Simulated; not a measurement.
**What DFT gives for RbBe2F5**

```yaml
crystal:
  lattice:
    - [3.96590, 2.33109, -0.04086]
    - [4.02868, -2.37513, -0.03218]
    - [0.16320, -0.02336, -6.09371]
  atoms:
    - { symbol: F, position: [0.29485, 0.32085, 0.19558] }
    - { symbol: F, position: [0.55715, 0.93126, 0.45815] }
    - { symbol: Be, position: [0.69410, 0.63808, 0.58151] }
    - { symbol: F, position: [0.62350, 0.69014, 0.81237] }
    - { symbol: F, position: [0.03527, 0.35635, 0.52211] }
    - { symbol: Be, position: [0.36770, 0.25915, 0.45330] }
    - { symbol: F, position: [0.47675, 0.47882, 0.51613] }
    - { symbol: Rb, position: [0.01607, 0.97985, 0.99277] }
```

Method: PBE, no spin polarisation; PAW, plane waves to 420 eV, 5×5×3 Γ-centred mesh, fermi-dirac occupations (width 0.1 eV), atoms fixed.

Q: Metal or insulator? Give the gap.

A: The gap on the k mesh is 6.11 eV; the mesh may miss the band edges, so the true gap of this level can be smaller.

Q: What does the stress say?

A: The pressure is 16.0 GPa (compression positive), so with the atoms held at these fractions the cell would first expand; the forces are large, so a full relaxation may end otherwise. The principal stresses 11.3, 15.3, 21.3 GPa differ, so its shape would change too.

Q: What is the formation energy?

A: -2.92 eV an atom against the elements' usual phases (free molecules for gases, crystals otherwise, with no correction for O₂ or N₂), so it is bound against them; other compounds may still compete. Relaxing would lower it.

Q: Which orbitals make up the band edges?

A: Within 0.7 eV of the edges, the states project mainly on F p (98 %) below the gap and on Rb s (59 %), Be s (15 %) and F s (14 %) above it.

Q: Where is the largest force?

A: The largest is on Be6: 5.02 eV/Å, components (1.19, -3.09, 3.77). It makes 132° with the line to a nearest neighbour, F2 at 1.35 Å.

Origin: a known structure type with other elements, at an estimated volume, so it need not be a known compound. Caveats: an odd or shifted mesh can miss the band edges, so this level's true gap may be smaller; atoms or cell far from equilibrium.

Cost: the run behind this (8 atoms in its input) took 23 s (wall time) on one thread (processor not recorded). Launch command: `dft run input.yaml --threads 1 --pin off --max-ram 2560MiB --backend cpu --events-out ev --progress --plain --runs-dir out`. The program was a development build.
